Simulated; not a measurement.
**Charge transition levels of O started on a Zn site in wurtzite ZnO**

Supercell of 96 atoms (a = 9.690 Å, b = 11.189 Å, c = 10.429 Å, α = 90.00°, β = 90.00°, γ = 90.00°), the single k point (¼, ¼, ¼) without its symmetry partners, the program with PAW and plane waves, without spin–orbit coupling. Each charge state was relaxed with PBEsol; other functionals are single points on PBEsol atoms; where several starts ran, each row takes the lowest. The valence top and gap of the host come from its small cell on a dense mesh, with the band extrema sought between the mesh points, lined up by the mean potential. Energies hold the monopole and alignment terms (assumed dielectric constant 8.3) and put the Fermi level at the host's valence top.

PBEsol (host gap 0.70 eV):

```csv
charge,energy less that of q = +3 (eV),moment (μB),nearest atoms to the placed atom or the middle of the vacant sites (Å)
+3*,0.000,1.1,"O 1.28, O 1.68, O 2.50, O 2.52"
+2*,-0.901,1.9,"O 1.28, O 1.77, O 2.46, O 2.47"
+1*,-1.486,2.9,"O 1.31, O 2.46, O 2.46, O 2.47"
0,-1.287,0 (no spin),"O 1.39, O 1.57, O 2.71, O 2.79"
−1*,-0.766,1.0,"O 1.41, O 2.52, O 2.56, Zn 2.68"
−2*,0.342,0 (no spin),"O 1.47, Zn 1.91, Zn 2.21, Zn 2.67"
```

**Question.** Where do the PBEsol transition levels lie? A level (q/q′) is [E(q′) − E(q)]/(q − q′).

**Answer.** Among the charges computed, from the valence top: (+3/+2) at -0.90 eV (with a starred state), below the gap; (+2/+1) at -0.59 eV (with a starred state), below the gap; (+1/0) at 0.20 eV (with a starred state); (0/−1) at 0.52 eV (with a starred state); (−1/−2) at 1.11 eV (with a starred state), above the gap.

HSE06 (host gap 2.53 eV):

```
charge  energy less that of q = +1 (eV)         moment (μB)  nearest atoms to the placed atom or the middle of the vacant sites (Å)
    +1                            0.000  1.0 (absolute 3.2)                                          O 1.31, O 2.43, O 2.45, O 2.46
     0                            0.119         0 (no spin)                                          O 1.39, O 1.57, O 2.71, O 2.79
    −1                            1.501                 1.0                                         O 1.41, O 2.52, O 2.56, Zn 2.68
    −2                            3.777         0 (no spin)                                       O 1.47, Zn 1.91, Zn 2.21, Zn 2.67
```

**Question.** Where do the HSE06 transition levels lie? A level (q/q′) is [E(q′) − E(q)]/(q − q′).

**Answer.** Among the charges computed, from the valence top: (+1/0) at 0.12 eV; (0/−1) at 1.38 eV; (−1/−2) at 2.28 eV.

**Question.** By HSE06 the formation energies against the elements at the valence top are 6.98 eV (q = +1), 7.09 eV (q = 0), 8.48 eV (q = −1), 10.75 eV (q = −2). Which of these states is stable with the Fermi level 1.26 eV above the valence top?

**Answer.** E(q) + q·E_F gives 8.24 eV (q = +1), 7.09 eV (q = 0), 7.22 eV (q = −1), 8.23 eV (q = −2), so q = 0.

* the charge sits partly or wholly in a band of the host, so this cell can't place a level with this state, and a match or miss with it says little.

A level within a few tenths of an eV of an edge may be shallow, or near the edge only because that functional's gap is too small. A cell of this size at one k point can't place a shallow carrier.

Semilocal functionals tend to spread a hole or an electron that a hybrid traps, and a hybrid on PBEsol atoms lacks the distortion that traps it.

Each state relaxed from few starts and may have missed a lower structure; the structure can change with the charge, also beyond the atoms listed.

The alignment term reaches 1.16 eV here, and the levels are uncertain by a good part of that.

By PBEsol the host's top filled band at this k point lies 0.10 eV below the valence top and its lowest empty band 0.96 eV above the conduction edge. A charge in those bands shifts the levels by as much, and the point-charge term doesn't apply to it.

A level outside the gap means that one of its two charge states isn't stable for a Fermi level in the gap, in this cell.

With HSE06, the only level well clear of both band edges is (0/−1) at 1.38 eV, near mid-gap. This makes the defect a deep acceptor in the configurations computed, not a source of free holes. The outer two levels lie too close to the edges to establish a stable +1 or −2 state.

The added oxygen doesn't behave as a cation replacing zinc but bonds to lattice oxygen. From +1 to −2 its shortest O–O distance grows from 1.31 to 1.47 Å, as expected when electrons enter π* orbitals and the bond moves from superoxide-like towards peroxide-like. The neutral state is less simple: a second oxygen at 1.57 Å suggests a stretched, ozone-like unit rather than an isolated pair. In the +1 state, an absolute moment well above the net one points to opposed spins, probably spread over several oxygens.

Because the neutral state was computed without spin, a lower open-shell solution remains possible and would raise (0/−1) while lowering (+1/0).

Wall times, where recorded: PBEsol single point (4 runs, 2 to 96 atoms), 1.5 to 24 s each on 7 to 8 threads, plus one NVIDIA GB300 GPU for 3 of the runs; PBEsol relaxation (6 runs, 96 atoms), 16 to 26 s each on one NVIDIA GB200 GPU, with 8 threads; HSE06 single point (8 runs, 2 to 96 atoms), 3.9 s to 14 min each on 7 to 8 threads, plus one NVIDIA GB200 or GB300 GPU for 7 of the runs. They ran on 7 to 8 threads of Arm Neoverse V2 (where recorded), plus one NVIDIA GB200 or GB300 GPU for 16 of the runs. The times give a sense of scale, and aren't a controlled comparison. Some machines were shared, and the program was a development build.
